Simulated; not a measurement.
How long does this run take?

```yaml
crystal:
  lattice:
    - [6.9909013011, 0.0, 0.0]
    - [-3.4954506505, 6.0542981221, 0.0]
    - [0.0, 0.0, 7.3642]
  atoms:
    - { symbol: B, position: [0.3333333333, 0.6666666667, 0.25] }
    - { symbol: B, position: [0.6666666667, 0.3333333333, 0.75] }
    - { symbol: I, position: [0.039805458, 0.3536254782, 0.25] }
    - { symbol: I, position: [0.6861799798, 0.039805458, 0.75] }
    - { symbol: I, position: [0.6463745218, 0.6861799798, 0.25] }
    - { symbol: I, position: [0.960194542, 0.6463745218, 0.75] }
    - { symbol: I, position: [0.3138200202, 0.960194542, 0.25] }
    - { symbol: I, position: [0.3536254782, 0.3138200202, 0.75] }
kpoints:
  mp_grid: { grid: [5, 5, 4] }
scf:
  occupations: { method: fermi_dirac, width: 0.02 }
hamiltonian:
  xc: lda
  pseudopotentials: { kind: paw }
output:
  forces: true
  stress: true
  populations: true
  efg:
    quadrupole_moments_barn: { B: 0.04059, I: -0.68822 }
    contact_densities: true
```

```sh
dft run input.yaml --threads 4 --pin off --max-ram 8192MiB --backend cpu --events-out ev --progress --plain --runs-dir out
```

It runs on 4 threads of Intel Xeon Platinum 8488C (Sapphire Rapids) (x86_64; 16 cores open to the job, memory cap 8.0 GiB, no GPU), a shared host with a load of 0.4 a core.

Question: How much time and memory should be set aside?

Answer: About 7.7 s of wall time (27 s of CPU time) and 0.91 GiB. The run holds 108 valence electrons in 65 bands, about 6067 plane waves a k-point and 15 irreducible k-points, and took 7 SCF iterations. Times on a shared host vary by tens of per cent.
